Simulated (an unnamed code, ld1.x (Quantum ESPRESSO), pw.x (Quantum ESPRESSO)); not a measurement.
## Equation-of-state test of one TM potential (carbon)

carbon (C), norm-conserving Troullier–Martins (Kleinman–Bylander form), made with ld1.x (Quantum ESPRESSO) 7.5 (PBEsol, scalar-relativistic). Core [He], reference 2s2 2p2. Waves: 2s (bound): rc 1.20 bohr; 2p (bound): rc 2.85 bohr; 3d channel at 0.1 Ry: rc 3.05 bohr. Local part: all-electron potential smoothed inside 1.40 bohr (lloc = -1). Core correction: none.

Crystal test: sc C in pw.x 7.5, no spin, 18³ k-points, Fermi–Dirac smearing 0.01 Ry, cutoffs 110/440 Ry. The reference is all-electron LAPW (unnamed code) with the same functional, mesh and smearing; V0 and B0 come from Birch–Murnaghan fits to the pressures at five volumes. Errors are pseudo minus all-electron; Δ is the rms difference of the E(V) curves that follow from these fits, minima aligned, over ±6 % about the mean V0. Mesh and smearing are coarse, so the numbers serve the comparison and aren't converged zero-temperature values; the lattice is a test structure that the element need not adopt.

All-electron: a0 = 1.764 Å (V0 = 5.49 Å³/atom), B0 = 347.6 GPa.

Problem. How far does the potential miss the all-electron equation of state?

Solution. mean pressure error (GPa): -73.02. The pressure does not cross zero within the volumes sampled, so no fit is given. The largest radius (3.05 bohr) exceeds half the bond length (1.65 bohr), so the spheres overlap, which is one possible source of error among others. This is a poor potential for the solid. The pseudo pressure rises with volume over part of the range, a mechanical instability. Atomic configuration tests: 1 of 7 tests not solved or not reliable.

| V (Å³/atom) | P all-electron (GPa) | P pseudo (GPa) |
| --- | --- | --- |
| 5.045 | 33.61 | -59.92 |
| 5.177 | 22.19 | -60.00 |
| 5.310 | 11.95 | -59.97 |
| 5.443 | 2.74 | -60.02 |
| 5.575 | -5.50 | -60.21 |

Problem. At the middle volume, how do free energy and pressure move when the wave cutoff is lowered (ecutrho kept at four times it)?

Solution.

| cutoff (Ry) | shift of F (meV/atom) | shift of P (GPa) |
| --- | --- | --- |
| 50 | +33.4 | -0.49 |
| 66 | +22.0 | -1.68 |
| 88 | +3.6 | -0.78 |

The run at the middle volume (220 k-points, 6 iterations) took about 13 s on one core of a shared host (Neoverse-V1, 32 threads, 247 GiB, load 44).
